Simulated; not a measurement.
# RuN: pressure against volume, part 2 of 2

Aim: scale the cell of RuN up and down at fixed shape and fractional positions, and get the equilibrium volume and bulk modulus with LAPW, PAW and all-electron datasets made for the crystal.

DFT PBE; a cell built from a prototype (rocksalt type), not taken from measurement. «Crystal datasets» are all-electron PAW datasets made for this crystal. Earlier steps stand in the parts before.

## Step 7: Volume × 1.025, LAPW

Contents of input.yaml:

```yaml
crystal:
  lattice:
    - [0.0, 2.1704171034, 2.1704171034]
    - [2.1704171034, 0.0, 2.1704171034]
    - [2.1704171034, 2.1704171034, 0.0]
  atoms:
    - { symbol: Ru, position: [0.0, 0.0, 0.0] }
    - { symbol: "N", position: [0.5, 0.5, 0.5] }
kpoints:
  mp_grid: { grid: [14, 14, 14] }
scf:
  occupations: { method: fermi_dirac, width: 0.08 }
hamiltonian:
  xc: pbe
  pseudopotentials: { kind: all_electron, lapw: { basis_error: 0.0005 } }
output:
  forces: true
  stress: true
  eigenvalues: true
```

What it wrote, shortened:

```text
LAPW: plane waves up to 9.800 Å⁻¹, error target 5.0e-4 eV per atom; small_component_spin mean_spin; N in spheres of 0.962 Å, 7 of its electrons in bands, Dirac shells []; Ru in spheres of 1.208 Å, 32 of its electrons in bands, Dirac shells []
[...]
Pseudopotentials: kind: all_electron
Pseudopotential: Ru, LAPW, valence charge 32, Koelling and Harmon's equation, gaussian nucleus
Pseudopotential: N, LAPW, valence charge 7, Koelling and Harmon's equation, gaussian nucleus
Functional definition: PBE
[...]
Crystal: 2 atoms, lattice volume = 20.448 Å³
Basis set: ecut = 365.8942394720401 eV, 331 PW (Γ), exchange–correlation at level 2
Bands: 24, of which v1, the nominal top of the filled ones, is band 20 counted from 1 (19 counted from 0)
Symmetry: 48 space group operations
Space group: Fm-3m (ITA 225), of the structure as read, at distance tolerance 2.7e-5 Å
k-points: 104 of 2744
[...]
the basis was enlarged: its passes take 771.0 KiB over the memory plan, 1 of 1 planned eigensolver slots
[...]
SCF iter  11: F=-124783.493056 eV  HF=-124783.493056 eV  |F-HF|=3.17e-9  |Δ(HF+E_count)|=   2.54e-8  Δρ=2.85e-6  dr2=1.99e-9  ethr=2.62e-10  ⟨swp⟩=2.0  Hψ=7434  notcnv=0
[...]
SCF converged after 11 iterations
Free energy (F): -124783.493056 eV
[...]
E sigma→0 (E₀):  -124783.455428 eV
Entropy (-TS):   -0.075257 eV (-37.628 meV/atom)
Fermi energy:    21.107698 eV
[...]
--- Forces (eV/Å), atoms counted from 1 ---
  atom   1  Ru    -0.00000000    -0.00000000     0.00000000
  atom   2  N      0.00000000    -0.00000000    -0.00000000
[...]
--- Stress (GPa, compression-positive) ---
       -7.079588       0.000000       0.000000
        0.000000      -7.079588      -0.000000
        0.000000      -0.000000      -7.079588
  P = ⅓ Tr σ = -7.0796 GPa (-70.796 kbar)
--- Band table (eV; the first three rows and the last of 104) ---
[... band rows left out ...]
[...]
```

Wall time 16 s (1 thread, shared host).

Read from it: pressure -7.08 GPa; no gap.

## Step 8: Volume × 1.025, PAW

input.yaml: that of step 7 with these lines changed.

```diff
@@ -14,3 +14,3 @@
   xc: pbe
-  pseudopotentials: { kind: all_electron, lapw: { basis_error: 0.0005 } }
+  pseudopotentials: { kind: paw }
 output:
@@ -19 +19,2 @@
   eigenvalues: true
+  efg: { contact_densities: true }
```

What it wrote, shortened:

```text
Ru: output.efg is read without spin–orbit coupling, which moves field gradients at and beside such atoms by some per cent and up to a factor of two; PAW files take it under magnetization.noncollinear and magnetization.spin_orbit
[...]
Pseudopotentials: kind: paw
Pseudopotential: Ru, paw, valence charge 16, recommended cutoff 420 eV (normal)
Pseudopotential: N, paw, valence charge 5, recommended cutoff 420 eV (normal)
Functional definition: PBE
[...]
Crystal: 2 atoms, lattice volume = 20.448 Å³
Basis set: ecut = 420 eV, 411 PW (Γ), exchange–correlation on 48×48×48 points (8 copies of the dense FFT grid, shifted against one another)
Bands: 15, of which v1, the nominal top of the filled ones, is band 11 counted from 1 (10 counted from 0)
Symmetry: 48 space group operations
Space group: Fm-3m (ITA 225), of the structure as read, at distance tolerance 2.7e-5 Å
k-points: 104 of 2744
[...]
--- Forces (eV/Å), atoms counted from 1 ---
  atom   1  Ru    -0.00000000     0.00000000    -0.00000000
  atom   2  N      0.00000000    -0.00000000    -0.00000000
[...]
--- Stress (GPa, compression-positive) ---
       -7.013712       0.000000      -0.000000
        0.000000      -7.013712       0.000000
       -0.000000       0.000000      -7.013712
  P = ⅓ Tr σ = -7.0137 GPa (-70.137 kbar)
--- PAW observables at the nuclei: V_zz in 10²¹ V/m², potentials from the cell's mean, atoms counted from 1 ---
  atom   1  Ru V_zz =    -0.000000   η = 0.0000   by run symmetry: forbidden
            electrostatic potential = -6800.581667 V   contact ρ = 719450.134870 e/Å³
  atom   2  N  V_zz =    +0.000000   η = 0.0000   by run symmetry: forbidden
            electrostatic potential = -524.609075 V   contact ρ = 1415.499079 e/Å³
--- Band table (eV; the first three rows and the last of 104) ---
  k-point 0: bands = ["-53.7289", "-23.6121", "-23.6121", "-23.6121", "2.3055", "16.5891", "16.5891", "16.5891", "17.1293", "17.1293", "17.1293", "17.5839", "17.5839", "23.4479", "32.0112"]
[...]
```

Wall time 2.1 s (1 thread, shared host).

This run gives: pressure -7.01 GPa; no gap.

## Step 9: Volume × 1.05, LAPW

Contents of input.yaml:

```yaml
crystal:
  lattice:
    - [0.0, 2.1879212231, 2.1879212231]
    - [2.1879212231, 0.0, 2.1879212231]
    - [2.1879212231, 2.1879212231, 0.0]
  atoms:
    - { symbol: Ru, position: [0.0, 0.0, 0.0] }
    - { symbol: "N", position: [0.5, 0.5, 0.5] }
kpoints:
  mp_grid: { grid: [14, 14, 14] }
scf:
  occupations: { method: fermi_dirac, width: 0.08 }
hamiltonian:
  xc: pbe
  pseudopotentials: { kind: all_electron, lapw: { basis_error: 0.0005 } }
output:
  forces: true
  stress: true
  eigenvalues: true
```

What it wrote, shortened:

```text
LAPW: plane waves up to 9.721 Å⁻¹, error target 5.0e-4 eV per atom; small_component_spin mean_spin; N in spheres of 0.970 Å, 7 of its electrons in bands, Dirac shells []; Ru in spheres of 1.218 Å, 32 of its electrons in bands, Dirac shells []
[...]
Pseudopotentials: kind: all_electron
Pseudopotential: Ru, LAPW, valence charge 32, Koelling and Harmon's equation, gaussian nucleus
Pseudopotential: N, LAPW, valence charge 7, Koelling and Harmon's equation, gaussian nucleus
Functional definition: PBE
[...]
Crystal: 2 atoms, lattice volume = 20.947 Å³
Basis set: ecut = 360.0356896473909 eV, 331 PW (Γ), exchange–correlation at level 2
Bands: 24, of which v1, the nominal top of the filled ones, is band 20 counted from 1 (19 counted from 0)
Symmetry: 48 space group operations
Space group: Fm-3m (ITA 225), of the structure as read, at distance tolerance 2.8e-5 Å
k-points: 104 of 2744
[...]
the basis was enlarged: its passes take 765.7 KiB over the memory plan, 1 of 1 planned eigensolver slots
[...]
SCF iter  11: F=-124783.461336 eV  HF=-124783.461336 eV  |F-HF|=1.46e-10  |Δ(HF+E_count)|=   1.66e-8  Δρ=1.65e-6  dr2=5.22e-10  ethr=1.77e-10  ⟨swp⟩=2.0  Hψ=7435  notcnv=0
[...]
SCF converged after 11 iterations
Free energy (F): -124783.461336 eV
[...]
E sigma→0 (E₀):  -124783.422844 eV
Entropy (-TS):   -0.076984 eV (-38.492 meV/atom)
Fermi energy:    20.460404 eV
[...]
--- Forces (eV/Å), atoms counted from 1 ---
  atom   1  Ru    -0.00000000     0.00000000    -0.00000000
  atom   2  N      0.00000000     0.00000000    -0.00000000
[...]
--- Stress (GPa, compression-positive) ---
      -13.152166       0.000000      -0.000000
        0.000000     -13.152166       0.000000
       -0.000000       0.000000     -13.152166
  P = ⅓ Tr σ = -13.1522 GPa (-131.522 kbar)
--- Band table (eV; the first three rows and the last of 104) ---
[... band rows left out ...]
[...]
```

It took 17 s on 1 thread, shared host.

In short: pressure -13.15 GPa; no gap.

## Step 10: Volume × 1.05, PAW

input.yaml: that of step 9 with these lines changed.

```diff
@@ -14,3 +14,3 @@
   xc: pbe
-  pseudopotentials: { kind: all_electron, lapw: { basis_error: 0.0005 } }
+  pseudopotentials: { kind: paw }
 output:
@@ -19 +19,2 @@
   eigenvalues: true
+  efg: { contact_densities: true }
```

What it wrote, shortened:

```text
Ru: output.efg is read without spin–orbit coupling, which moves field gradients at and beside such atoms by some per cent and up to a factor of two; PAW files take it under magnetization.noncollinear and magnetization.spin_orbit
[...]
Pseudopotentials: kind: paw
Pseudopotential: Ru, paw, valence charge 16, recommended cutoff 420 eV (normal)
Pseudopotential: N, paw, valence charge 5, recommended cutoff 420 eV (normal)
Functional definition: PBE
[...]
Crystal: 2 atoms, lattice volume = 20.947 Å³
Basis set: ecut = 420 eV, 411 PW (Γ), exchange–correlation on 48×48×48 points (8 copies of the dense FFT grid, shifted against one another)
Bands: 15, of which v1, the nominal top of the filled ones, is band 11 counted from 1 (10 counted from 0)
Symmetry: 48 space group operations
Space group: Fm-3m (ITA 225), of the structure as read, at distance tolerance 2.8e-5 Å
k-points: 104 of 2744
[...]
--- Forces (eV/Å), atoms counted from 1 ---
  atom   1  Ru    -0.00000000    -0.00000000    -0.00000000
  atom   2  N      0.00000000    -0.00000000     0.00000000
[...]
--- Stress (GPa, compression-positive) ---
      -13.088765      -0.000000      -0.000000
        0.000000     -13.088765       0.000000
        0.000000       0.000000     -13.088765
  P = ⅓ Tr σ = -13.0888 GPa (-130.888 kbar)
--- PAW observables at the nuclei: V_zz in 10²¹ V/m², potentials from the cell's mean, atoms counted from 1 ---
  atom   1  Ru V_zz =    +0.000000   η = 0.0000   by run symmetry: forbidden
            electrostatic potential = -6799.937479 V   contact ρ = 719448.888580 e/Å³
  atom   2  N  V_zz =    +0.000000   η = 0.0000   by run symmetry: forbidden
            electrostatic potential = -523.986132 V   contact ρ = 1415.699033 e/Å³
--- Band table (eV; the first three rows and the last of 104) ---
  k-point 0: bands = ["-54.2856", "-24.1741", "-24.1741", "-24.1741", "1.9209", "16.0975", "16.0975", "16.0975", "16.6162", "16.6162", "16.6162", "17.0495", "17.0495", "22.6631", "31.4476"]
[...]
```

It took 2.1 s on 1 thread, shared host.

This run gives: pressure -13.09 GPa; no gap.

## Step 11: Volume × 1.05, crystal datasets

input.yaml: that of step 10 with these lines changed.

```diff
@@ -14,3 +14,3 @@
   xc: pbe
-  pseudopotentials: { kind: paw }
+  pseudopotentials: { kind: all_electron, datasets: crystal }
 output:
```

What it wrote, shortened:

```text
[...]
Ru: output.efg is read without spin–orbit coupling, which moves field gradients at and beside such atoms by some per cent and up to a factor of two; PAW files take it under magnetization.noncollinear and magnetization.spin_orbit
[...]
Pseudopotentials: kind: all_electron
Pseudopotential: Ru, paw, valence charge 16, recommended cutoff 420 eV (normal), Koelling and Harmon's equation, gaussian nucleus
Pseudopotential: N, paw, valence charge 5, recommended cutoff 420 eV (normal), Koelling and Harmon's equation, gaussian nucleus
Functional definition: PBE
[...]
Crystal: 2 atoms, lattice volume = 20.947 Å³
Basis set: ecut = 420 eV, 411 PW (Γ), exchange–correlation on 48×48×48 points (8 copies of the dense FFT grid, shifted against one another)
Bands: 11, of which v1, the nominal top of the filled ones, is band 7 counted from 1 (6 counted from 0)
Symmetry: 48 space group operations
[...]
  atom   1  Ru    -0.00000000     0.00000000    -0.00000000
  atom   2  N      0.00000000     0.00000000    -0.00000000
[...]
--- Stress (GPa, compression-positive) ---
      -13.149849      -0.000000      -0.000000
       -0.000000     -13.149849      -0.000000
        0.000000      -0.000000     -13.149849
  P = ⅓ Tr σ = -13.1498 GPa (-131.498 kbar)
  It holds what live shells' own plane waves past their cutoff add
--- PAW observables at the nuclei: V_zz in 10²¹ V/m², potentials from the cell's mean, atoms counted from 1 ---
  atom   1  Ru V_zz =    +0.000000   η = 0.0000   by run symmetry: forbidden
            electrostatic potential = -6800.032579 V   contact ρ = 719484.241840 e/Å³
  atom   2  N  V_zz =    +0.000000   η = 0.0000   by run symmetry: forbidden
            electrostatic potential = -524.058830 V   contact ρ = 1415.963801 e/Å³
--- Band table (eV; the first three rows and the last of 104) ---
  k-point 0: bands = ["3.4305", "17.6035", "17.6035", "17.6035", "18.1217", "18.1217", "18.1217", "18.5536", "18.5536", "24.1817"]
[...]
```

Run time: 7.7 s. Hardware: 1 thread, shared host.

Result: pressure -13.15 GPa; no gap.

## Step 12: The equation of state

The rows at scale 1 come from earlier runs of the unscaled cell with the same settings.

| method | volume (Å³/atom) | F above the lowest (meV/atom) | pressure (GPa) |
| --- | --- | --- | --- |
| LAPW | 9.476 | 25.6 | 17.35 |
| LAPW | 9.725 | 6.0 | 8.02 |
| LAPW | 9.975 | 0.0 | -0.07 |
| LAPW | 10.224 | 5.7 | -7.08 |
| LAPW | 10.474 | 21.6 | -13.15 |
| PAW | 9.476 | 25.8 | 17.42 |
| PAW | 9.725 | 6.1 | 8.09 |
| PAW | 9.975 | 0.0 | 0.00 |
| PAW | 10.224 | 5.6 | -7.01 |
| PAW | 10.474 | 21.3 | -13.09 |
| crystal datasets | 9.476 | – | 17.35 |
| crystal datasets | 9.975 | – | -0.07 |
| crystal datasets | 10.474 | – | -13.15 |

## Step 13: What came out

This closing draws on all 2 parts.

| quantity | value |
| --- | --- |
| equilibrium volume (LAPW) | 9.973 Å³/atom |
| bulk modulus (LAPW) | 301 GPa |
| its pressure derivative (LAPW) | 4.7 |
| equilibrium volume (PAW) | 9.975 Å³/atom |
| bulk modulus (PAW) | 301 GPa |
| its pressure derivative (PAW) | 4.7 |

**Reading.** A third-order Birch-Murnaghan fit to the LAPW pressures puts zero pressure at 9.97 Å³/atom, less than 0.1 % from the given cell, with a bulk modulus of 301 GPa. PAW's volume lies +0.02 % and its modulus less than 0.1 % from LAPW's. No thermal or zero-point expansion is included. RuN has an odd count of electrons, so a run without spin can force a false metal and spoil its energy.
